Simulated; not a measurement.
# Ba on Ru(0001): change of the work function

How does one ordered layer of Ba (fcc site) change the work function of Ru(0001), and what dipole does each adsorbate carry?

Method: plane-wave DFT, RPBE, built-in PAW.

## (1) Starting point

The cell holds 4 atoms: 4 Ru. Its edges and angles: a = 2.700 Å, b = 2.700 Å, c = 24.415 Å, α = 90.0°, β = 90.0°, γ = 60.0°. Vacuum lies along c.

## (2) The clean slab

The bare slab comes first, as the zero from which every change is counted. The two lowest layers are held at bulk places and the upper ones relax. The dipole correction removes the false field that a one-sided slab makes across the periodic vacuum, so each face gets a flat vacuum level of its own.

input.yaml reads:

```yaml
crystal:
  lattice:
    - [2.7, 0.0, 0.0]
    - [1.35, 2.3382685902, 0.0]
    - [0.0, 0.0, 24.4152]
  atoms:
    - { symbol: Ru, position: [0.6666666667, 0.6666666667, 0.3686228251] }
    - { symbol: Ru, position: [0.0, 0.0, 0.4562076084] }
    - { symbol: Ru, position: [0.6666666667, 0.6666666667, 0.5437923916] }
    - { symbol: Ru, position: [0.0, 0.0, 0.6313771749] }
kpoints:
  mp_grid: { grid: [13, 13, 1] }
hamiltonian:
  xc: rpbe
scf:
  occupations: { method: fermi_dirac, width: 0.1 }
  convergence: { dr2_threshold: 1.0e-08 }
efield:
  axis: 3
  dipole_correction: true
  ramp_position: 0.97
  ramp_width: 0.06
relax:
  f_tol: 0.02
  max_steps: 60
  constraints: [{ sites: [0, 1] }]
output:
  write_potential: true
  write_density: true
  volumetric_format: npy
```

Started as:

```sh
> dft run input.yaml --threads 4 --pin off --max-ram 6144MiB --backend cpu --events-out ev --progress --plain --runs-dir out
```

Numbers of over 12 decimals in the logs are rounded to 6 here.

The program printed:

```text
Engine: dft, aarch64-unknown-linux-gnu
Pseudopotentials: kind: paw
Pseudopotential: Ru, paw, valence charge 16, recommended cutoff 420 eV (normal), Ru.paw
Functional definition: RPBE
  parameter kappa = 0.804
  parameter beta = 0.066725
  exchange = rpbe_x(kappa = kappa, mu = beta*pi^2/3)
  correlation = pbe_c(beta = beta)
Crystal: 4 atoms, lattice volume = 154.141 Å³
Basis set: ecut = 420 eV, 3063 PW (Γ), exchange–correlation on 40×40×360 points (8 copies of the dense FFT grid, shifted against one another)
Bands: 39, of which v1, the nominal top of the filled ones, is band 32 counted from 1 (31 counted from 0)
Symmetry: 6 space group operations
k-points: 21 of 169 (time reversal used)
Non-local potential: Ru, projectors of the file, l = 0: 3, l = 1: 2, l = 2: 2, l = 3: 1
PAW form: soft (Blöchl's): semilocal exchange-correlation on the pseudo side does not see the compensation charge
PAW frozen core: Ru, regenerated for the run's functional, and the local potential with it (the file was generated under x = pbe(κ = 0.804, μ = 0.219515), c = pbe(β = 0.066725))
PAW one-centre angular grid: Ru, 590 points (default); XC on 64 Gauss nodes
Initial density: superposition of atomic densities (neutral atoms: chi_scale 0, normalization atom), corrected by the library's trained network
Initial wavefunctions: pseudopotential atomic-orbital guess
Functional: x = rpbe, c = pbe(β = 0.066725)
SCF iter   1: F=—  HF=-23542.055899 eV  |F-HF|=—  |Δ(HF+E_count)|=         —  Δρ=7.69e-3  dr2=2.80e-1  ethr=1.77e-3  p=0.000 e·Å  D=2.55e-14 V/Å  ΔV_dip=-0.00 eV  dr2_dipole=1.83e-7  V_vac-E_F(+/−)=4.68/4.68 eV  ⟨swp⟩=7.6  Hψ=3628  notcnv=0
efield: sawtooth ramp at fractional position 0.9700 (set: `efield.ramp_position`, or a place that a band, a saddle search or an elastic batch's reference lends), width 0.0600; the density the first Hamiltonian is built on has a dipole p = 0.000 e·Å; the dipole correction subtracts the counter field D = 2.55e-14 V/Å, which shifts the + side's vacuum level by -0.00 eV against the − side's; the planar-averaged density in the ramp window peaks in size at 5.1e-6 e/Å³
preconditioner: auto → LDOS  [metal: Δε(μ)=0.025 eV  Ē_g=4.706 eV  σ=0.100 eV  W_gap=0.06  n_scr=18 (ndim 8)  ℏωp=16.9 eV  f_vac=0.584  D(μ)=4.89/eV (n_scr^D=18)  β→1.0]
SCF iter   2: F=—  HF=-23542.055300 eV  |F-HF|=—  |Δ(HF+E_count)|=   5.99e-4  Δρ=2.69e-3  dr2=1.78e-2  ethr=4.38e-4  p=-0.000 e·Å  D=-8.12e-6 V/Å  ΔV_dip=0.00 eV  dr2_dipole=1.27e-7  V_vac-E_F(+/−)=4.83/4.83 eV  ⟨swp⟩=2.0  Hψ=1062  notcnv=0
SCF iter   3: F=—  HF=-23542.053787 eV  |F-HF|=—  |Δ(HF+E_count)|=   1.51e-3  Δρ=5.79e-4  dr2=8.60e-4  ethr=2.77e-5  p=-0.000 e·Å  D=-4.40e-6 V/Å  ΔV_dip=0.00 eV  dr2_dipole=2.86e-13  V_vac-E_F(+/−)=4.89/4.89 eV  ⟨swp⟩=2.4  Hψ=1308  notcnv=0
SCF iter   4: F=—  HF=-23542.053745 eV  |F-HF|=—  |Δ(HF+E_count)|=   4.25e-5  Δρ=1.50e-4  dr2=9.91e-5  ethr=1.34e-6  p=-0.000 e·Å  D=-2.25e-6 V/Å  ΔV_dip=0.00 eV  dr2_dipole=1.55e-8  V_vac-E_F(+/−)=4.89/4.89 eV  ⟨swp⟩=2.3  Hψ=1289  notcnv=0
SCF iter   5: F=—  HF=-23542.053731 eV  |F-HF|=—  |Δ(HF+E_count)|=   1.37e-5  Δρ=5.03e-5  dr2=7.01e-6  ethr=1.55e-7  p=-0.000 e·Å  D=-1.58e-6 V/Å  ΔV_dip=0.00 eV  dr2_dipole=3.26e-10  V_vac-E_F(+/−)=4.90/4.90 eV  ⟨swp⟩=3.0  Hψ=1454  notcnv=0
SCF iter   6: F=—  HF=-23542.053735 eV  |F-HF|=—  |Δ(HF+E_count)|=   3.94e-6  Δρ=1.70e-5  dr2=1.11e-6  ethr=1.10e-8  p=-0.000 e·Å  D=-1.70e-6 V/Å  ΔV_dip=0.00 eV  dr2_dipole=6.43e-10  V_vac-E_F(+/−)=4.90/4.90 eV  ⟨swp⟩=2.6  Hψ=1381  notcnv=0
SCF iter   7: F=—  HF=-23542.053735 eV  |F-HF|=—  |Δ(HF+E_count)|=   5.96e-8  Δρ=7.04e-6  dr2=1.57e-7  ethr=1.73e-9  p=-0.000 e·Å  D=-6.22e-7 V/Å  ΔV_dip=0.00 eV  dr2_dipole=1.98e-11  V_vac-E_F(+/−)=4.91/4.91 eV  ⟨swp⟩=2.3  Hψ=1346  notcnv=0
SCF iter   8: F=—  HF=-23542.053735 eV  |F-HF|=—  |Δ(HF+E_count)|=   1.49e-7  Δρ=2.73e-6  dr2=1.21e-8  ethr=2.46e-10  p=-0.000 e·Å  D=-3.99e-7 V/Å  ΔV_dip=0.00 eV  dr2_dipole=1.40e-11  V_vac-E_F(+/−)=4.91/4.91 eV  ⟨swp⟩=2.2  Hψ=1221  notcnv=0
SCF iter   9: F=-23542.053735 eV  HF=-23542.053735 eV  |F-HF|=2.65e-9  |Δ(HF+E_count)|=   4.12e-8  Δρ=5.59e-7  dr2=3.57e-10  ethr=1.56e-11  p=-0.000 e·Å  D=-1.05e-7 V/Å  ΔV_dip=0.00 eV  dr2_dipole=2.15e-12  V_vac-E_F(+/−)=4.91/4.91 eV  ⟨swp⟩=10.4  Hψ=6071  notcnv=0
SCF 1 converged in 9 iterations: F = -23542.053735 eV  dr2 = 3.57e-10
  greatest PAW one-centre occupation: 0.997 electrons in one spin orbital (limit 2), on the Ru atom at site 3 (counted from 0), in its partial waves of l = 0
relax step   1: F+E_penalty+E_count = -23542.05373503 eV  Δ(F+E_penalty+E_count) = +0.000e0 eV  max|allowed force component| = 5.715e-1 eV/Å  Δτ_max = 0.0000 Å  (9 SCF iters, accepted)
Initial density: handed on by an earlier stage of this run
Initial wavefunctions: those handed on with the density
iter 1 solved again at ethr=1.10e-5 eV; its pass at ethr=3.10e-3 eV (dr2=7.01e-3 eV) is discarded
SCF iter   1: F=—  HF=-23542.065765 eV  |F-HF|=—  |Δ(HF+E_count)|=         —  Δρ=2.03e-3  dr2=6.84e-3  ethr=1.10e-5  p=-0.000 e·Å  D=-1.20e-7 V/Å  ΔV_dip=0.00 eV  dr2_dipole=2.74e-4  V_vac-E_F(+/−)=4.90/4.90 eV  ⟨swp⟩=2.2  Hψ=2604  notcnv=0
efield: sawtooth ramp at fractional position 0.9700 (set: `efield.ramp_position`, or a place that a band, a saddle search or an elastic batch's reference lends), width 0.0600; the density the first Hamiltonian is built on has a dipole p = -0.000 e·Å; the dipole correction subtracts the counter field D = -1.20e-7 V/Å, which shifts the + side's vacuum level by +0.00 eV against the − side's; the planar-averaged density in the ramp window peaks in size at 1.5e-6 e/Å³
preconditioner: auto → LDOS  [metal: Δε(μ)=0.028 eV  Ē_g=4.726 eV  σ=0.100 eV  W_gap=0.07  n_scr=18 (ndim 8)  ℏωp=16.9 eV  f_vac=0.583  D(μ)=5.04/eV (n_scr^D=18)  β→1.0]
SCF iter   2: F=—  HF=-23542.065670 eV  |F-HF|=—  |Δ(HF+E_count)|=   9.50e-5  Δρ=1.14e-3  dr2=4.36e-3  ethr=1.07e-5  p=0.001 e·Å  D=1.34e-3 V/Å  ΔV_dip=-0.03 eV  dr2_dipole=1.46e-4  V_vac-E_F(+/−)=4.85/4.88 eV  ⟨swp⟩=2.5  Hψ=1664  notcnv=0
SCF iter   3: F=—  HF=-23542.064934 eV  |F-HF|=—  |Δ(HF+E_count)|=   7.37e-4  Δρ=4.21e-4  dr2=6.76e-4  ethr=6.82e-6  p=0.001 e·Å  D=8.61e-4 V/Å  ΔV_dip=-0.02 eV  dr2_dipole=1.12e-6  V_vac-E_F(+/−)=4.87/4.89 eV  ⟨swp⟩=2.0  Hψ=1187  notcnv=0
SCF iter   4: F=—  HF=-23542.064790 eV  |F-HF|=—  |Δ(HF+E_count)|=   1.43e-4  Δρ=9.80e-5  dr2=2.02e-5  ethr=1.06e-6  p=0.001 e·Å  D=9.36e-4 V/Å  ΔV_dip=-0.02 eV  dr2_dipole=8.08e-7  V_vac-E_F(+/−)=4.86/4.89 eV  ⟨swp⟩=3.3  Hψ=1595  notcnv=0
SCF iter   5: F=—  HF=-23542.064781 eV  |F-HF|=—  |Δ(HF+E_count)|=   9.34e-6  Δρ=2.74e-5  dr2=2.88e-6  ethr=3.15e-8  p=0.001 e·Å  D=1.04e-3 V/Å  ΔV_dip=-0.03 eV  dr2_dipole=7.85e-10  V_vac-E_F(+/−)=4.86/4.88 eV  ⟨swp⟩=2.5  Hψ=1405  notcnv=0
SCF iter   6: F=—  HF=-23542.064786 eV  |F-HF|=—  |Δ(HF+E_count)|=   4.42e-6  Δρ=1.08e-5  dr2=6.28e-7  ethr=4.49e-9  p=0.001 e·Å  D=1.09e-3 V/Å  ΔV_dip=-0.03 eV  dr2_dipole=1.15e-8  V_vac-E_F(+/−)=4.86/4.88 eV  ⟨swp⟩=2.1  Hψ=1240  notcnv=0
SCF iter   7: F=—  HF=-23542.064786 eV  |F-HF|=—  |Δ(HF+E_count)|=   6.84e-8  Δρ=3.82e-6  dr2=3.25e-8  ethr=9.81e-10  p=0.001 e·Å  D=1.12e-3 V/Å  ΔV_dip=-0.03 eV  dr2_dipole=4.55e-9  V_vac-E_F(+/−)=4.86/4.88 eV  ⟨swp⟩=2.1  Hψ=1228  notcnv=0
SCF iter   8: F=-23542.064786 eV  HF=-23542.064786 eV  |F-HF|=1.33e-8  |Δ(HF+E_count)|=   1.97e-8  Δρ=1.43e-6  dr2=5.46e-9  ethr=1.56e-11  p=0.001 e·Å  D=1.14e-3 V/Å  ΔV_dip=-0.03 eV  dr2_dipole=4.09e-10  V_vac-E_F(+/−)=4.86/4.88 eV  ⟨swp⟩=10.9  Hψ=6367  notcnv=0
SCF 2 converged in 8 iterations: F = -23542.064786 eV  dr2 = 5.46e-9
relax step   2: F+E_penalty+E_count = -23542.06478560 eV  Δ(F+E_penalty+E_count) = -1.105e-2 eV  max|allowed force component| = 1.143e-1 eV/Å  Δτ_max = 0.0419 Å  (8 SCF iters, accepted)
SCF iter   1: F=—  HF=-23542.065368 eV  |F-HF|=—  |Δ(HF+E_count)|=         —  Δρ=4.93e-4  dr2=2.08e-3  ethr=3.92e-6  p=0.001 e·Å  D=1.14e-3 V/Å  ΔV_dip=-0.03 eV  dr2_dipole=6.80e-4  V_vac-E_F(+/−)=4.86/4.88 eV  ⟨swp⟩=2.5  Hψ=1617  notcnv=0
efield: sawtooth ramp at fractional position 0.9700 (set: `efield.ramp_position`, or a place that a band, a saddle search or an elastic batch's reference lends), width 0.0600; the density the first Hamiltonian is built on has a dipole p = 0.001 e·Å; the dipole correction subtracts the counter field D = 1.14e-3 V/Å, which shifts the + side's vacuum level by -0.03 eV against the − side's; the planar-averaged density in the ramp window peaks in size at 1.5e-6 e/Å³
preconditioner: auto → LDOS  [metal: Δε(μ)=0.038 eV  Ē_g=4.717 eV  σ=0.100 eV  W_gap=0.09  n_scr=18 (ndim 8)  ℏωp=16.9 eV  f_vac=0.583  D(μ)=5.05/eV (n_scr^D=18)  β→1.0]
SCF iter   2: F=—  HF=-23542.065348 eV  |F-HF|=—  |Δ(HF+E_count)|=   2.06e-5  Δρ=2.05e-4  dr2=1.97e-4  ethr=3.25e-6  p=0.001 e·Å  D=9.02e-4 V/Å  ΔV_dip=-0.02 eV  dr2_dipole=9.09e-6  V_vac-E_F(+/−)=4.86/4.89 eV  ⟨swp⟩=2.0  Hψ=1211  notcnv=0
SCF iter   3: F=—  HF=-23542.065328 eV  |F-HF|=—  |Δ(HF+E_count)|=   1.99e-5  Δρ=1.36e-4  dr2=6.88e-5  ethr=3.08e-7  p=0.001 e·Å  D=9.27e-4 V/Å  ΔV_dip=-0.02 eV  dr2_dipole=2.22e-8  V_vac-E_F(+/−)=4.86/4.89 eV  ⟨swp⟩=3.0  Hψ=1672  notcnv=0
SCF iter   4: F=—  HF=-23542.065308 eV  |F-HF|=—  |Δ(HF+E_count)|=   1.97e-5  Δρ=1.86e-5  dr2=6.17e-7  ethr=1.08e-7  p=0.001 e·Å  D=9.12e-4 V/Å  ΔV_dip=-0.02 eV  dr2_dipole=1.60e-8  V_vac-E_F(+/−)=4.86/4.89 eV  ⟨swp⟩=2.4  Hψ=1265  notcnv=0
SCF iter   5: F=—  HF=-23542.065308 eV  |F-HF|=—  |Δ(HF+E_count)|=   3.71e-7  Δρ=8.03e-6  dr2=1.92e-7  ethr=9.64e-10  p=0.001 e·Å  D=9.11e-4 V/Å  ΔV_dip=-0.02 eV  dr2_dipole=4.51e-9  V_vac-E_F(+/−)=4.86/4.89 eV  ⟨swp⟩=3.1  Hψ=1786  notcnv=0
SCF iter   6: F=—  HF=-23542.065308 eV  |F-HF|=—  |Δ(HF+E_count)|=   1.70e-7  Δρ=3.96e-6  dr2=4.74e-8  ethr=3.00e-10  p=0.001 e·Å  D=9.08e-4 V/Å  ΔV_dip=-0.02 eV  dr2_dipole=1.96e-10  V_vac-E_F(+/−)=4.86/4.89 eV  ⟨swp⟩=2.3  Hψ=1340  notcnv=0
SCF iter   7: F=-23542.065308 eV  HF=-23542.065308 eV  |F-HF|=1.28e-8  |Δ(HF+E_count)|=   1.70e-8  Δρ=1.12e-6  dr2=3.03e-9  ethr=1.56e-11  p=0.001 e·Å  D=9.04e-4 V/Å  ΔV_dip=-0.02 eV  dr2_dipole=4.16e-10  V_vac-E_F(+/−)=4.86/4.89 eV  ⟨swp⟩=8.7  Hψ=6486  notcnv=0
SCF 3 converged in 7 iterations: F = -23542.065308 eV  dr2 = 3.03e-9
relax step   3: F+E_penalty+E_count = -23542.06530803 eV  Δ(F+E_penalty+E_count) = -5.224e-4 eV  max|allowed force component| = 8.338e-3 eV/Å  Δτ_max = 0.0076 Å  (7 SCF iters, accepted)
NSCF: frozen V_eff on 21 k-points
the band table was solved once a step of the walk had ended and its energy, with any forces and stress, was formed, with the checks that follow a solve (3511 applications of the Hamiltonian). They found nothing against the state; the energy, forces and stress were not computed again (output.eigenvalues in the input reference)
WARN: The input density's exchange-correlation potential varies sharply where the density is thin. Do not read a vacuum level from v_tot or v_xc, or from such a field of the output density. On a cell that repeats whose density bears no net charge and no dipole along the vacuum's axis use v_es (v_loc + v_h of the components); under efield.dipole_correction with no amplitude use v_es + v_field, which holds any external [...]
SCF converged after 7 iterations
Free energy (F): -23542.065308 eV
Harris-Foulkes:  -23542.065308 eV  (|F-HF|=1.28e-8)
Internal energy: -23541.901512 eV  (E = F + TS)
E sigma→0 (E₀):  -23541.983410 eV
Entropy (-TS):   -0.163796 eV (-40.949 meV/atom)
Fermi energy:    5.219849 eV
Dipole field:    D = 0.000935 V/Å  (p = 0.000796 e·Å, saw-weighted, corrected)
Work function:   Φ+ = 4.8638 eV   Φ− = 4.8866 eV
Levels:          The Fermi level and band energies are counted from a zero that moves with the ramp; work functions are not
--- Per-component energies (eV) ---
  E_band       = -1372.229303
  E_kinetic    = 2053.604115
  E_local      = -107931.026171  (includes V_loc(G=0)·N_el)
  E_nonlocal   = 1370.687244
  E_hartree    = 52486.094319
  E_xc         = -760.037911
  E_vxc        = -952.586073  (∫ρ·V_xc dr)
  E_paw        = -13872.234148  (= ΣΔE_a)
  E_vpaw       = -885.103768  (= ΣTr[D̂ρ^β])
  E_aug_tail   = -0.000722  (compensation charges beyond the density's cutoff)
  E_efield     = 0.000000  (sawtooth field / dipole correction)
  E_vefield    = -0.000521  (∫n·V_field dr)
  E_ewald      = 43111.412549
  E_core_change = -0.400788  (= ΣΔE_core)
  E_smearing   = -0.163796  (= −TS)
  E_closure    = -0.000000  (closes the sum)
  Σ components = -23542.065308   (vs F -23542.065308, Δ=0.00e0)
--- Forces (eV/Å), atoms counted from 1 ---
  atom   1  Ru     0.00000000     0.00000000     0.37420844
  atom   2  Ru    -0.00000000     0.00000000    -0.36304769
  atom   3  Ru    -0.00000000    -0.00000000    -0.00283791
  atom   4  Ru    -0.00000000    -0.00000000    -0.00833818
  max |Σ_I F_I| component: 1.53e-5 eV/Å
--- Band table (eV; the first three rows and the last of 21) ---
  k-point 0: bands = [... 28 lower, 3.2475, 3.2475, 3.4472, 4.4329, 4.4329, 5.3200, 5.3708, 5.3708, ... 3 higher]
  k-point 1: bands = [... 28 lower, 3.2679, 3.3908, 3.5073, 4.2809, 4.3770, 4.8863, 5.1512, 5.3199, ... 3 higher]
  k-point 2: bands = [... 28 lower, 3.3709, 3.5790, 3.8104, 3.8350, 4.2743, 4.4146, 4.9441, 5.2292, ... 3 higher]
  k-point 20: bands = [... 28 lower, 3.3084, 3.9643, 4.6048, 5.7680, 5.7899, 5.9544, 6.3692, 6.5394, ... 3 higher]
--- Relaxed structure (3 steps of the walk, 3 accepted, 0 SCFs on fresh bases) ---
  F+E_penalty+E_count = -23542.06530803 eV   max|allowed force component| = 8.338e-3 eV/Å
  atoms:
    - { symbol: Ru, position: [0.666667, 0.666667, 0.3686228251] }
    - { symbol: Ru, position: [0.0, 0.0, 0.456208] }
    - { symbol: Ru, position: [0.666667, 0.666667, 0.545369] }
    - { symbol: Ru, position: [-1.4936934582974936e-19, 0, 0.631228] }
```

Run time: 17 s. Hardware: 4 threads of Arm Neoverse N1, shared host; peak memory 0.47 GiB.

The steps of the relaxation:

```
step  energy less that of the first step (eV)  largest force component (eV/Å)
   1                                   0.0000                          0.5715
   2                                  -0.0111                          0.1143
   3                                  -0.0116                          0.0083
```

The run keeps the 6 symmetry operations that it works with, so distortions that break them were not tested.

The atoms that moved most (Å):

```
atom     dx     dy     dz  length
 Ru3  0.000  0.000  0.038   0.038
```

The relaxed structure:

```xyz
4
Lattice="2.7000 0.0000 0.0000 1.3500 2.3383 0.0000 0.0000 0.0000 24.4152" Properties=species:S:1:pos:R:3
Ru    2.7000    1.5588    9.0000
Ru    0.0000    0.0000   11.1384
Ru    2.7000    1.5588   13.3153
Ru    0.0000    0.0000   15.4116
```

This step gave:

- energy at zero smearing: -23541.9834 eV
- work function, upper face: 4.864 eV
- work function, lower face: 4.887 eV
- dipole along the normal: 7.96e-4 e·Å
- step between the vacuum levels: -0.02283 eV

Running mean over 2.138 Å of the planar mean; the ramp of the sawtooth is left out. Electron's electrostatic potential energy less the Fermi level against z:

```
z (Å)  electron's electrostatic potential energy less the Fermi level (eV)
  3.0                                                                 4.89
  3.5                                                                 4.89
  4.0                                                                 4.89
  4.5                                                                 4.88
  5.0                                                                 4.88
  5.5                                                                 4.86
  6.0                                                                 4.79
  6.5                                                                 4.57
  7.0                                                                 3.75
  7.5                                                                0.581
  8.0                                                                -6.40
  8.5                                                                -12.4
  9.0                                                                -14.3
  9.5                                                                -14.6
 10.0                                                                -14.7
 10.5                                                                -14.8
 11.0                                                                -14.8
 11.5                                                                -14.7
 12.0                                                                -14.4
 12.5                                                                -14.4
 13.0                                                                -14.8
 13.5                                                                -15.0
 14.0                                                                -15.3
 14.5                                                                -15.3
 15.0                                                                -14.9
 15.5                                                                -14.3
 16.0                                                                -11.8
 16.5                                                                -5.07
 17.0                                                                 1.42
 17.5                                                                 3.97
 18.0                                                                 4.60
 18.5                                                                 4.79
 19.0                                                                 4.84
 19.5                                                                 4.86
 20.0                                                                 4.86
 20.5                                                                 4.86
 21.0                                                                 4.86
```

The relaxation took 3 steps and lowered the energy by 0.012 eV; the largest force on the free atoms ends at 0.0083 eV/Å.

The work function of the upper face is 4.86 eV.

(Part 1 of 5 ends here.)

[Logs are printed without paths, hosts, clocks, repeated set-up lines and the standing remarks that a program may print on its own settings, such as how far it seeks lower states.]

[Hosts, paths, dates, database ids (printed as entryN), source tags and the programs' standing remarks are cut or masked in the printed files.]

[Maps of the electrostatic potential energy from the program leave out the sawtooth potential of an applied field or a dipole correction, so their vacuum need not be flat; planar profiles and work functions include it.]
